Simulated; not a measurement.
Computed with DFT PBE, scalar-relativistic, plane waves, PAW. Settings: cutoff 420 eV, Γ-centred meshes spaced at most about 0.3 Å⁻¹, and about 0.25 Å⁻¹ or finer for metals (2π included), Gaussian smearing. No spin polarisation.

These are static total energies at zero pressure.

Two forms of BeGe were relaxed alike.

A.

```
Be Ge
1.0
     3.97558    0.00000    0.00000
    -1.98779    3.44295    0.00000
     0.00000    0.00000    4.86910
Be Ge
2 2
Cartesian
  0.0000 2.2953 1.2173
  1.9878 1.1477 3.6518
  0.0000 2.2953 3.6518
  1.9878 1.1477 1.2173
```

B.

```
Be Ge
1.0
     3.78871    0.00000    0.00000
    -1.89435    3.28112    0.00000
     0.00000    0.00000    4.44733
Be Ge
2 2
Direct
  0.00000 0.00000 0.00000
  0.00000 0.00000 0.50000
  0.33333 0.66667 0.25000
  0.66667 0.33333 0.75000
```

Question: Which is lower in energy, and by how much?

Answer: B is lower, by 259 meV/atom. A has space group P6_3/mmc (No. 194), 16.7 Å³/atom and no gap on its mesh; B has the nickel arsenide type, space group P6_3/mmc (No. 194), 13.8 Å³/atom and no gap. Counting Ge atoms around Be (those within 1.25 times the shortest such distance or 1.15 times the sum of covalent radii), A has Be 5 and B has Be 6. The denser one is the lower, and pressure would at first widen the difference. Even the lower one lies +0.23 eV/atom against the reference forms of the elements (uncorrected), so neither is stable at this level. Both come from invented guesses.

Cells relaxed within their symmetry can be saddle points.
